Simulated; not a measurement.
Write the native input for the program that does the following.

| Property | Result |
| --- | --- |
| Task | single point |
| Functional | PBE |
| Potentials or basis | all-electron LAPW, scalar-relativistic |
| Cutoff | 411 eV (chosen from the basis error) |
| Basis error allowed | 0.001 eV/atom |
| k mesh | 10 × 10 × 6 |
| Occupations | fermi-dirac, width 0.05 eV |
| Spin | no spin polarisation |

Crystal: CuO.

```
Cu O
1.0
     3.17953    0.00000    0.00000
    -1.58977    2.75356    0.00000
     0.00000    0.00000    4.43149
Cu O
2 2
Direct
  0.00000 0.00000 0.00000
  0.00000 0.00000 0.50000
  0.33333 0.66667 0.25000
  0.66667 0.33333 0.75000
```

Measurements of this composition are mostly on another form, of space group No. 15.

These files were run (other wordings do the same):

input.yaml

```yaml
crystal:
  lattice:
    - [3.1795331, 0.0, 0.0]
    - [-1.58976655, 2.75355644, 0.0]
    - [0.0, 0.0, 4.43149073]
  atoms:
    - { symbol: Cu, position: [0.0, 0.0, 0.0] }
    - { symbol: Cu, position: [0.0, 0.0, 0.5] }
    - { symbol: O, position: [0.3333333333, 0.6666666667, 0.25] }
    - { symbol: O, position: [0.6666666667, 0.3333333333, 0.75] }
kpoints:
  mp_grid: { grid: [10, 10, 6] }
scf:
  occupations: { method: fermi_dirac, width: 0.05 }
hamiltonian:
  xc: pbe
  pseudopotentials: { kind: all_electron, lapw: { basis_error: 0.001 } }
output:
  forces: true
  stress: true
  eigenvalues: true
  populations: true
```

Potentials or basis: all-electron LAPW, scalar-relativistic.

Run with:

```sh
$ dft run input.yaml --threads 2 --pin off --max-ram 6144MiB --backend cpu --events-out ev --progress --plain --runs-dir out
```

Results of the run:

* Pressure: 6.2 GPa
* Band gap on the k mesh: none (metal or under the smearing width)
* Loewdin charges: Cu +1.01; O -0.89 e

Caveat: the atomic charges don't sum to the cell's charge; the run has no spin polarisation; semilocal functionals often make such compounds metallic where correlation or magnetic order opens a gap, which also shifts bond lengths.

Wall time 57 s on 2 threads of AMD EPYC (Zen 3), on a shared host, peak memory 0.59 GiB.
